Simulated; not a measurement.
# Ge: what a guessed cell relaxes into

Aim: relax a trial structure of Ge and see where it ends.

Method: DFT PBE, scalar-relativistic, plane waves, PAW.

### 1 Starting point

It takes space group P4/nmm (No. 129, tetragonal). The conventional cell has a = 3.284 Å, b = 3.284 Å, c = 4.352 Å, α = 90.00°, β = 90.00°, γ = 90.00°. Around Ge (site symmetry 4mm) lie 12 Ge at 3.14 to 3.28 Å.

Structure file:

```xyz
2
Lattice="3.2837 0.0000 0.0000 0.0000 3.2837 0.0000 0.0000 0.0000 4.3523" Properties=species:S:1:pos:R:3 pbc="T T T"
Ge    0.0000    1.6418    3.2356
Ge    1.6418    0.0000    1.1166
```

Recipe of the guess: random cell by space group and Wyckoff sites (P4/nmm, No. 129). The dimensions are guesses.

### 2 Probe: one point on a coarse mesh

Input file input.yaml:

```yaml
crystal:
  lattice:
    - [3.28367118, 0.0, 0.0]
    - [0.0, 3.28367118, 0.0]
    - [0.0, 0.0, 4.35227511]
  atoms:
    - { symbol: Ge, position: [0.0, 0.5, 0.74343776] }
    - { symbol: Ge, position: [0.5, 0.0, 0.25656224] }
basis:
  ecutwfc: 420
kpoints:
  mp_grid: { grid: [6, 6, 4] }
hamiltonian:
  xc: pbe
scf:
  occupations: { method: gaussian, width: 0.1 }
  lower_state_search: "off"
output:
  forces: true
  stress: true
  eigenvalues: true
```

On the command line:

```
dft run input.yaml --threads 1 --pin off --max-ram 2048MiB --backend cpu --events-out ev --progress --plain --runs-dir out
```

The log of the run (excerpt; [...] marks lines left out):

```text
[...]
SCF converged after 6 iterations
Free energy (F): -8588.983603 eV
[...]
E sigma→0 (E₀):  -8588.977051 eV
Entropy (-TS):   -0.013106 eV (-6.553 meV/atom)
Fermi energy:    8.052869 eV
[...]
--- Forces (eV/Å), atoms counted from 1 ---
  atom   1  Ge     0.00000000     0.00000000    -0.00478257
  atom   2  Ge     0.00000000     0.00000000     0.00478257
[...]
--- Stress (GPa, compression-positive) ---
       -7.995056       0.000000       0.000000
        0.000000      -7.995056       0.000000
        0.000000       0.000000      -5.148908
  P = ⅓ Tr σ = -7.0463 GPa (-70.463 kbar)
--- Band table (eV; the first three rows and the last of 30) ---
  k-point 0: bands = ["-16.5749", "-16.5667", "-16.5614", "-16.5614", "-16.5430", "-16.5355", "-16.5276", "-16.5057", "-16.5000", "-16.5000", "-3.3921", "2.8334", "5.2343", "9.8642", "9.8642", "13.3640", "14.2106", "15.1961", "15.2244", "15.2244", "20.7163", "20.7163"]
[...]
```

Run time: 2.1 s. Hardware: 1 thread of Arm Neoverse V2, shared host; peak memory 0.29 GiB.

Read-out: pressure -7.0 GPa, largest force 0.00 eV/Å, gap on this mesh none (metal). A cheap, loose relaxation comes first.

### 3 Rough relaxation on the coarse mesh

input.yaml, as its differences from that of step 2:

```diff
@@ -21 +21,6 @@
   eigenvalues: true
+relax:
+  adjacent_minimum: "off"
+  f_tol: 0.04
+  max_steps: 70
+  cell: { stress_tol: 0.4 }
```

On the command line:

```
dft run input.yaml --threads 1 --pin off --max-ram 2048MiB --backend cpu --events-out ev --progress --plain --runs-dir out
```

The log of the run:

```text
Warning: RAYON_NUM_THREADS=1 ignored (pool sized by the plan → 1); use --threads N
Engine: dft, aarch64-unknown-linux-gnu
Pseudopotentials: kind: paw
Pseudopotential: Ge, paw, valence charge 14, recommended cutoff 420 eV (normal), Ge.paw
Functional definition: PBE
  parameter kappa = 0.804
  parameter beta = 0.06672455060314922
  exchange = pbe_x(kappa = kappa, mu = beta*pi^2/3)
  correlation = pbe_c(beta = beta)
Crystal: 2 atoms, lattice volume = 46.928 Å³
Basis set: ecut = 420 eV, 911 PW (Γ), exchange–correlation on 48×48×60 points (8 copies of the dense FFT grid, shifted against one another)
Bands: 18, of which v1, the nominal top of the filled ones, is band 14 counted from 1 (13 counted from 0)
Symmetry: 16 space group operations
Space group: P4/nmm (ITA 129), of the structure as read, at distance tolerance 3.6e-5 Å
k-points: 30 of 144
Non-local potential: Ge, projectors of the file, l = 0: 2, l = 1: 2, l = 2: 3, l = 3: 1
PAW form: soft (Blöchl's): semilocal exchange-correlation on the pseudo side does not see the compensation charge
PAW one-centre angular grid: Ge, 590 points (default); XC on 64 Gauss nodes
Initial density: superposition of atomic densities (neutral atoms: chi_scale 0, normalization atom), corrected by the library's trained network
Initial wavefunctions: pseudopotential atomic-orbital guess
Functional: x = pbe(κ = 0.804, μ = 0.2195149727645171), c = pbe(β = 0.06672455060314922)
SCF iter   1: F=—  HF=-8588.984271 eV  |F-HF|=—  |Δ(HF+E_count)|=         —  Δρ=1.92e-3  dr2=1.86e-3  ethr=1.77e-3  ⟨swp⟩=5.2  Hψ=5056  notcnv=0  defer=10
automatic band count: the SCF goes on with 22 bands, as 18 were too few: the levels above may hold too much charge
preconditioner: auto → Kerker (q_TF=auto, 2.503 Å⁻¹)  [metal: Δε(μ)=0.054 eV  Ē_g=25.868 eV  σ=0.100 eV  W_gap=0.30  n_scr=14 (ndim 8)  ℏωp=28.7 eV  f_vac=0.000  D(μ)=2.63/eV (n_scr^D=28)]
SCF iter   2: F=—  HF=-8588.983756 eV  |F-HF|=—  |Δ(HF+E_count)|=   5.15e-4  Δρ=1.28e-3  dr2=7.17e-4  ethr=6.63e-6  ⟨swp⟩=2.0  Hψ=1251  notcnv=0  defer=18
SCF iter   3: F=—  HF=-8588.983655 eV  |F-HF|=—  |Δ(HF+E_count)|=   1.01e-4  Δρ=6.17e-4  dr2=2.03e-4  ethr=2.56e-6  ⟨swp⟩=2.0  Hψ=871  notcnv=0  defer=18
SCF iter   4: F=—  HF=-8588.983611 eV  |F-HF|=—  |Δ(HF+E_count)|=   4.31e-5  Δρ=1.72e-4  dr2=1.03e-5  ethr=7.25e-7  ⟨swp⟩=1.8  Hψ=747  notcnv=0  defer=18
SCF iter   5: F=—  HF=-8588.983603 eV  |F-HF|=—  |Δ(HF+E_count)|=   8.24e-6  Δρ=3.54e-5  dr2=4.45e-7  ethr=3.68e-8  ⟨swp⟩=2.0  Hψ=990  notcnv=0  defer=18
SCF iter   6: F=-8588.983603 eV  HF=-8588.983603 eV  |F-HF|=4.23e-9  |Δ(HF+E_count)|=   2.07e-7  Δρ=4.48e-6  dr2=1.26e-8  ethr=3.57e-10  ⟨swp⟩=7.4  Hψ=3077  notcnv=0
SCF 1 converged in 6 iterations: F = -8588.983603 eV  dr2 = 1.26e-8
relax step   1: F+E_penalty+E_count = -8588.98360340 eV  Δ(F+E_penalty+E_count) = +0.000e0 eV  max|allowed force component| = 4.783e-3 eV/Å  Δτ_max = 0.0000 Å  P = -7.046 GPa  Ω = 46.928 Å³  (6 SCF iters, dr2 threshold 1.00e-7 eV, accepted)
Crystal: 2 atoms, lattice volume = 41.429 Å³
Basis set: ecut = 420 eV, 823 PW (Γ), exchange–correlation on 48×48×60 points (8 copies of the dense FFT grid, shifted against one another)
Bands: 22, of which v1, the nominal top of the filled ones, is band 14 counted from 1 (13 counted from 0)
Initial density: handed on by an earlier stage of this run
Initial wavefunctions: those handed on with the density
iter 1 solved again at ethr=2.38e-6 eV; its pass at ethr=3.10e-3 eV (dr2=6.66e-4 eV) is discarded
SCF iter   1: F=—  HF=-8589.170388 eV  |F-HF|=—  |Δ(HF+E_count)|=         —  Δρ=1.36e-3  dr2=6.62e-4  ethr=2.38e-6  ⟨swp⟩=2.4  Hψ=4029  notcnv=0
preconditioner: auto → Kerker (q_TF=auto, 2.556 Å⁻¹)  [metal: Δε(μ)=0.063 eV  Ē_g=26.441 eV  σ=0.100 eV  W_gap=0.34  n_scr=14 (ndim 8)  ℏωp=30.5 eV  f_vac=0.000  D(μ)=1.78/eV (n_scr^D=14)]
SCF iter   2: F=—  HF=-8589.170470 eV  |F-HF|=—  |Δ(HF+E_count)|=   8.17e-5  Δρ=8.82e-4  dr2=2.73e-4  ethr=2.36e-6  ⟨swp⟩=1.0  Hψ=660  notcnv=0
SCF iter   3: F=—  HF=-8589.170521 eV  |F-HF|=—  |Δ(HF+E_count)|=   5.11e-5  Δρ=2.08e-4  dr2=2.06e-5  ethr=9.74e-7  ⟨swp⟩=2.3  Hψ=1079  notcnv=0
SCF iter   4: F=—  HF=-8589.170452 eV  |F-HF|=—  |Δ(HF+E_count)|=   6.88e-5  Δρ=8.18e-5  dr2=3.09e-6  ethr=7.35e-8  ⟨swp⟩=2.0  Hψ=1061  notcnv=0
SCF iter   5: F=-8589.170453 eV  HF=-8589.170453 eV  |F-HF|=1.45e-7  |Δ(HF+E_count)|=   1.07e-6  Δρ=1.77e-5  dr2=1.46e-7  ethr=7.14e-10  ⟨swp⟩=3.1  Hψ=2143  notcnv=0
SCF 2 converged in 5 iterations: F = -8589.170453 eV  dr2 = 1.46e-7
relax step   2: F+E_penalty+E_count = -8589.17045278 eV  Δ(F+E_penalty+E_count) = -1.868e-1 eV  max|allowed force component| = 9.628e-2 eV/Å  Δτ_max = 0.0035 Å  P = -2.249 GPa  Ω = 41.429 Å³  energy of the carried Pulay correction = +8.673e-4 eV  (5 SCF iters, dr2 threshold 2.00e-7 eV, accepted)
Crystal: 2 atoms, lattice volume = 38.403 Å³
Basis set: ecut = 420 eV, 723 PW (Γ), exchange–correlation on 48×48×60 points (8 copies of the dense FFT grid, shifted against one another)
iter 1 solved again at ethr=5.71e-6 eV; its pass at ethr=3.10e-3 eV (dr2=1.60e-3 eV) is discarded
SCF iter   1: F=—  HF=-8589.201836 eV  |F-HF|=—  |Δ(HF+E_count)|=         —  Δρ=2.71e-3  dr2=1.65e-3  ethr=5.71e-6  ⟨swp⟩=2.6  Hψ=4064  notcnv=0
preconditioner: auto → Kerker (q_TF=auto, 2.588 Å⁻¹)  [metal: Δε(μ)=0.079 eV  Ē_g=26.853 eV  σ=0.100 eV  W_gap=0.40  n_scr=14 (ndim 8)  ℏωp=31.7 eV  f_vac=0.000  D(μ)=1.23/eV (n_scr^D=6)]
SCF iter   2: F=—  HF=-8589.201842 eV  |F-HF|=—  |Δ(HF+E_count)|=   5.31e-6  Δρ=1.71e-3  dr2=6.53e-4  ethr=5.71e-6  ⟨swp⟩=1.0  Hψ=660  notcnv=0
SCF iter   3: F=—  HF=-8589.201897 eV  |F-HF|=—  |Δ(HF+E_count)|=   5.57e-5  Δρ=2.98e-4  dr2=3.17e-5  ethr=2.33e-6  ⟨swp⟩=2.0  Hψ=1082  notcnv=0
SCF iter   4: F=—  HF=-8589.201837 eV  |F-HF|=—  |Δ(HF+E_count)|=   6.03e-5  Δρ=1.12e-4  dr2=6.14e-6  ethr=1.13e-7  ⟨swp⟩=2.0  Hψ=1048  notcnv=0
SCF iter   5: F=—  HF=-8589.201837 eV  |F-HF|=—  |Δ(HF+E_count)|=   5.86e-7  Δρ=1.77e-5  dr2=2.91e-7  ethr=2.19e-8  ⟨swp⟩=1.6  Hψ=694  notcnv=0
SCF iter   6: F=-8589.201836 eV  HF=-8589.201836 eV  |F-HF|=1.20e-8  |Δ(HF+E_count)|=   9.43e-8  Δρ=5.05e-6  dr2=1.84e-8  ethr=7.14e-10  ⟨swp⟩=4.5  Hψ=2099  notcnv=0
SCF 3 converged in 6 iterations: F = -8589.201836 eV  dr2 = 1.84e-8
relax step   3: F+E_penalty+E_count = -8589.20183642 eV  Δ(F+E_penalty+E_count) = -3.138e-2 eV  max|allowed force component| = 3.451e-2 eV/Å  Δτ_max = 0.0304 Å  P = +1.315 GPa  Ω = 38.403 Å³  energy of the carried Pulay correction = +1.387e-3 eV  (6 SCF iters, dr2 threshold 2.00e-7 eV, accepted)
Crystal: 2 atoms, lattice volume = 38.768 Å³
Basis set: ecut = 420 eV, 755 PW (Γ), exchange–correlation on 48×48×60 points (8 copies of the dense FFT grid, shifted against one another)
iter 1 solved again at ethr=1.95e-6 eV; its pass at ethr=3.10e-3 eV (dr2=5.46e-4 eV) is discarded
SCF iter   1: F=—  HF=-8589.211925 eV  |F-HF|=—  |Δ(HF+E_count)|=         —  Δρ=1.12e-3  dr2=4.62e-4  ethr=1.95e-6  ⟨swp⟩=1.8  Hψ=3729  notcnv=0
preconditioner: auto → none  [insulator: Δε(μ)=0.180 eV  Ē_g=26.836 eV  σ=0.100 eV  W_gap=0.80  n_scr=14 (ndim 8)  ℏωp=31.6 eV  f_vac=0.000  D(μ)=0.76/eV (n_scr^D=2)  ε∞_Penn≈2.4]
SCF iter   2: F=—  HF=-8589.211845 eV  |F-HF|=—  |Δ(HF+E_count)|=   7.92e-5  Δρ=4.99e-4  dr2=8.62e-5  ethr=1.65e-6  ⟨swp⟩=1.0  Hψ=660  notcnv=0
SCF iter   3: F=—  HF=-8589.211802 eV  |F-HF|=—  |Δ(HF+E_count)|=   4.34e-5  Δρ=5.89e-5  dr2=2.04e-6  ethr=3.08e-7  ⟨swp⟩=1.1  Hψ=681  notcnv=0
iter 4 did not close the SCF: its close was put off for the readings that it lacked (scf_convergence_deferred on its scf_iter line)
SCF iter   4: F=-8589.211801 eV  HF=-8589.211801 eV  |F-HF|=1.26e-8  |Δ(HF+E_count)|=   8.89e-7  Δρ=2.13e-5  dr2=1.11e-7  ethr=7.30e-9  ⟨swp⟩=2.0  Hψ=1062  notcnv=0
iter 5 did not close the SCF: its close was put off for the readings that it lacked (scf_convergence_deferred on its scf_iter line)
SCF iter   5: F=-8589.211801 eV  HF=-8589.211801 eV  |F-HF|=9.90e-9  |Δ(HF+E_count)|=   3.76e-8  Δρ=5.20e-6  dr2=9.40e-9  ethr=3.96e-10  ⟨swp⟩=2.0  Hψ=730  notcnv=0
SCF iter   6: F=-8589.211801 eV  HF=-8589.211801 eV  |F-HF|=3.27e-11  |Δ(HF+E_count)|=   3.41e-9  Δρ=1.23e-6  dr2=3.28e-10  ethr=3.36e-11  ⟨swp⟩=1.4  Hψ=1853  notcnv=0
SCF 4 converged in 6 iterations: F = -8589.211801 eV  dr2 = 3.28e-10
relax step   4: F+E_penalty+E_count = -8589.21180116 eV  Δ(F+E_penalty+E_count) = -9.965e-3 eV  max|allowed force component| = 9.465e-3 eV/Å  Δτ_max = 0.0071 Å  P = +0.314 GPa  Ω = 38.768 Å³  energy of the carried Pulay correction = +1.319e-3 eV  (6 SCF iters, dr2 threshold 2.00e-7 eV, accepted)
Crystal: 2 atoms, lattice volume = 38.853 Å³
iter 1 solved again at ethr=1.99e-7 eV; its pass at ethr=3.10e-3 eV (dr2=5.58e-5 eV) is discarded
SCF iter   1: F=—  HF=-8589.212339 eV  |F-HF|=—  |Δ(HF+E_count)|=         —  Δρ=4.21e-4  dr2=5.80e-5  ethr=1.99e-7  ⟨swp⟩=2.3  Hψ=3555  notcnv=0
preconditioner: auto → none  [insulator: Δε(μ)=0.113 eV  Ē_g=26.827 eV  σ=0.100 eV  W_gap=0.57  n_scr=14 (ndim 8)  ℏωp=31.5 eV  f_vac=0.000  D(μ)=1.21/eV (n_scr^D=6)  ε∞_Penn≈2.4]
SCF iter   2: F=—  HF=-8589.212304 eV  |F-HF|=—  |Δ(HF+E_count)|=   3.47e-5  Δρ=1.88e-4  dr2=1.06e-5  ethr=1.99e-7  ⟨swp⟩=1.0  Hψ=660  notcnv=0
iter 3 did not close the SCF: its close was put off for the readings that it lacked (scf_convergence_deferred on its scf_iter line)
SCF iter   3: F=-8589.212303 eV  HF=-8589.212303 eV  |F-HF|=7.45e-9  |Δ(HF+E_count)|=   5.39e-7  Δρ=1.55e-5  dr2=5.62e-8  ethr=3.78e-8  ⟨swp⟩=1.0  Hψ=660  notcnv=0
iter 4 did not close the SCF: its close was put off for the readings that it lacked (scf_convergence_deferred on its scf_iter line)
SCF iter   4: F=-8589.212303 eV  HF=-8589.212303 eV  |F-HF|=2.36e-8  |Δ(HF+E_count)|=   2.54e-8  Δρ=5.12e-6  dr2=2.26e-8  ethr=2.01e-10  ⟨swp⟩=2.0  Hψ=1074  notcnv=0
iter 5 did not close the SCF: its close was put off for the readings that it lacked (scf_convergence_deferred on its scf_iter line)
SCF iter   5: F=-8589.212303 eV  HF=-8589.212303 eV  |F-HF|=7.09e-11  |Δ(HF+E_count)|=   9.03e-9  Δρ=7.92e-7  dr2=2.30e-10  ethr=8.08e-11  ⟨swp⟩=2.4  Hψ=1033  notcnv=0
SCF iter   6: F=-8589.212303 eV  HF=-8589.212303 eV  |F-HF|=1.82e-12  |Δ(HF+E_count)|=  5.46e-12  Δρ=2.58e-7  dr2=1.26e-11  ethr=1.00e-12  ⟨swp⟩=1.0  Hψ=1873  notcnv=0
SCF 5 converged in 6 iterations: F = -8589.212303 eV  dr2 = 1.26e-11
relax step   5: F+E_penalty+E_count = -8589.21230340 eV  Δ(F+E_penalty+E_count) = -5.022e-4 eV  max|allowed force component| = 6.703e-3 eV/Å  Δτ_max = 0.0030 Å  P = +0.101 GPa  Ω = 38.853 Å³  energy of the carried Pulay correction = +1.302e-3 eV  (6 SCF iters, dr2 threshold 2.00e-7 eV, accepted)
Basis set: ecut = 420 eV, 755 PW (Γ), exchange–correlation on 40×40×60 points (8 copies of the dense FFT grid, shifted against one another)
Initial wavefunctions: pseudopotential atomic-orbital guess (no wavefunctions were taken with the density)
iter 1 solved again at ethr=1.66e-8 eV; its pass at ethr=3.10e-3 eV (dr2=4.65e-6 eV) is discarded
SCF iter   1: F=—  HF=-8589.210514 eV  |F-HF|=—  |Δ(HF+E_count)|=         —  Δρ=5.34e-4  dr2=3.29e-6  ethr=1.66e-8  ⟨swp⟩=2.9  Hψ=4335  notcnv=0
preconditioner: auto → none  [insulator: Δε(μ)=0.115 eV  Ē_g=26.827 eV  σ=0.100 eV  W_gap=0.58  n_scr=14 (ndim 8)  ℏωp=31.5 eV  f_vac=0.000  D(μ)=1.21/eV (n_scr^D=6)  ε∞_Penn≈2.4]
SCF iter   2: F=—  HF=-8589.210832 eV  |F-HF|=—  |Δ(HF+E_count)|=   3.18e-4  Δρ=2.79e-4  dr2=2.01e-6  ethr=1.17e-8  ⟨swp⟩=2.0  Hψ=1068  notcnv=0
SCF iter   3: F=—  HF=-8589.210949 eV  |F-HF|=—  |Δ(HF+E_count)|=   1.17e-4  Δρ=7.43e-5  dr2=7.14e-8  ethr=7.17e-9  ⟨swp⟩=2.8  Hψ=1059  notcnv=0
SCF iter   4: F=—  HF=-8589.210959 eV  |F-HF|=—  |Δ(HF+E_count)|=   9.49e-6  Δρ=4.54e-6  dr2=2.92e-9  ethr=2.55e-10  ⟨swp⟩=2.0  Hψ=1074  notcnv=0
iter 5 did not close the SCF: its close was put off for the readings that it lacked (scf_convergence_deferred on its scf_iter line)
SCF iter   5: F=-8589.210959 eV  HF=-8589.210959 eV  |F-HF|=7.82e-11  |Δ(HF+E_count)|=   1.09e-8  Δρ=3.36e-7  dr2=2.94e-11  ethr=1.04e-11  ⟨swp⟩=2.2  Hψ=782  notcnv=0
SCF iter   6: F=-8589.210959 eV  HF=-8589.210959 eV  |F-HF|=3.64e-12  |Δ(HF+E_count)|=  7.09e-11  Δρ=1.11e-7  dr2=4.76e-12  ethr=1.00e-12  ⟨swp⟩=2.0  Hψ=1550  notcnv=0
SCF 6 converged in 6 iterations: F = -8589.210959 eV  dr2 = 4.76e-12
relax step   6: F+E_penalty+E_count = -8589.21095851 eV  Δ(F+E_penalty+E_count) = +1.345e-3 eV  max|allowed force component| = 6.705e-3 eV/Å  Δτ_max = 0.0000 Å  P = +0.102 GPa  Ω = 38.853 Å³  stress off target by 1.18e-1 GPa  SCF on the basis re-selected at this cell (its energy is not comparable with the rows above)  (6 SCF iters)
basis re-selected at this cell: Δ(F+E_penalty+E_count) = +1.345e-3 eV, ΔP = +0.001 GPa vs the last step (what re-selecting the basis moved, of the pressure what is left beyond the Pulay correction that the steps carried, after the strain that the cell walked since its last selection, with what the two solves' SCF thresholds leave and, on support functions, any second-order correction that the steps lacked; it is no measure of the basis error at this ecutwfc). The dense FFT grid was sized anew with the basis: this SCF ran on 20×20×30 points, the steps before it on 24×24×30, so part of this shift can come from that change (see relax.cell in the input reference). This SCF's stress stands 1.18e-1 GPa from its target on what of the cell is left free (relax.cell.stress_tol is 4.00e-1 GPa) and its largest allowed force component is 6.71e-3 eV/Å (relax.f_tol is 4.00e-2 eV/Å): within both
SCF converged after 6 iterations
Free energy (F): -8589.210959 eV
Harris-Foulkes:  -8589.210959 eV  (|F-HF|=3.64e-12)
Internal energy: -8589.204905 eV  (E = F + TS)
E sigma→0 (E₀):  -8589.207932 eV
Entropy (-TS):   -0.006053 eV (-3.027 meV/atom)
Fermi energy:    10.838645 eV
--- Per-component energies (eV) ---
  E_band       = -236.966017
  E_kinetic    = 219.654335
  E_local      = -4300.963874  (includes V_loc(G=0)·N_el)
  E_nonlocal   = 829.510224
  E_hartree    = 1877.258074
  E_xc         = -150.919058
  E_vxc        = -128.624837  (∫ρ·V_xc dr)
  E_paw        = -4031.712517  (= ΣΔE_a)
  E_vpaw       = -611.058665  (= ΣTr[D̂ρ^β])
  E_aug_tail   = 0.000631  (compensation charges beyond the density's cutoff)
  E_ewald      = -3032.032721
  E_smearing   = -0.006053  (= −TS)
  E_closure    = 0.000000  (closes the sum)
  Σ components = -8589.210959   (vs F -8589.210959, Δ=0.00e0)
--- Forces (eV/Å), atoms counted from 1 ---
  atom   1  Ge    -0.00000000     0.00000000    -0.00670546
  atom   2  Ge    -0.00000000     0.00000000     0.00670546
  max |Σ_I F_I| component: 1.08e-19 eV/Å
--- Stress (GPa, compression-positive) ---
        0.117693       0.000000       0.000000
        0.000000       0.117693       0.000000
        0.000000       0.000000       0.071562
  P = ⅓ Tr σ = 0.1023 GPa (1.023 kbar)
--- Band table (eV; the first three rows and the last of 30) ---
  k-point 0: bands = ["-14.1036", "-14.0705", "-14.0613", "-14.0387", "-14.0387", "-14.0208", "-13.9824", "-13.9538", "-13.9525", "-13.9525", "-2.2526", "4.2594", "6.0864", "14.0289", "14.0289", "17.8876", "17.9227", "19.3610", "19.4055", "19.4055", "24.1539", "24.7336"]
  k-point 1: bands = ["-14.0974", "-14.0675", "-14.0622", "-14.0270", "-14.0264", "-14.0264", "-13.9783", "-13.9654", "-13.9654", "-13.9580", "-1.7909", "1.8556", "9.2634", "14.4986", "14.4986", "17.5471", "17.9100", "17.9100", "18.3505", "18.4199", "21.7734", "23.7979"]
  k-point 2: bands = ["-14.0826", "-14.0822", "-14.0438", "-14.0434", "-13.9964", "-13.9964", "-13.9958", "-13.9958", "-13.9683", "-13.9680", "-0.4189", "-0.4004", "13.6256", "13.6387", "15.8541", "15.8541", "15.8724", "15.8724", "19.6283", "19.6436", "20.1779", "20.1953"]
  k-point 29: bands = ["-14.0402", "-14.0402", "-14.0298", "-14.0298", "-14.0290", "-14.0290", "-13.9870", "-13.9870", "-13.9275", "-13.9275", "5.8955", "5.8955", "8.7032", "8.7032", "8.7213", "8.7213", "10.7860", "10.7860", "22.3919", "22.3919", "24.5499", "24.5499"]
--- Relaxed structure (5 steps of the walk, 5 accepted, 1 SCFs on fresh bases) ---
  F+E_penalty+E_count = -8589.21095851 eV   max|allowed force component| = 6.705e-3 eV/Å   (the final SCF, on the basis selected at the relaxed cell)
  cell:  # Å, volume = 38.8526 Å³
    - [2.9466792466607385, -2.1039536700942242e-33, 0.0]
    - [-2.1039536700942242e-33, 2.9466792466607385, 0.0]
    - [0.0, 0.0, 4.474604063686754]
  atoms:
    - { symbol: Ge, position: [-4.276423536147513e-50, 0.5, 0.7502887641092197] }
    - { symbol: Ge, position: [0.5, -4.276423536147513e-50, 0.24971123589077998] }
```

Wall time 9.3 s (1 thread of Arm Neoverse V2, shared host); peak memory 0.31 GiB.

The steps of the relaxation:

| step | E - E(step 1) (eV/cell) | largest force component (eV/Å) | pressure (GPa) | volume (Å³) |
| --- | --- | --- | --- | --- |
| 1 | 0.0000 | 0.0048 | -7.05 | 46.93 |
| 2 | -0.1869 | 0.0963 | -2.25 | 41.43 |
| 3 | -0.2182 | 0.0345 | 1.32 | 38.40 |
| 4 | -0.2282 | 0.0095 | 0.31 | 38.77 |
| 5 | -0.2287 | 0.0067 | 0.10 | 38.85 |
| 6 | -0.2274 | 0.0067 | 0.10 | 38.85 |

Step 1 is the start. Step 6 repeats the geometry before it on a plane-wave basis chosen anew for that cell, so its energy need not be comparable with the rows above.

|  | before | after | change |
| --- | --- | --- | --- |
| a (Å) | 3.284 | 2.947 | -10.3 % |
| b (Å) | 3.284 | 2.947 | -10.3 % |
| c (Å) | 4.352 | 4.475 | +2.8 % |
| volume (Å³/atom) | 23.46 | 19.43 | -17.2 % |
| shortest distance (Å) | 3.143 | 2.947 | -6.3 % |
| space group (0.01 Å) | P4/nmm | I4/mmm | changed |

Forces and stress were held to the start's 16 operations: a distortion of lower symmetry was not tested.

[end of part 1 of 2]
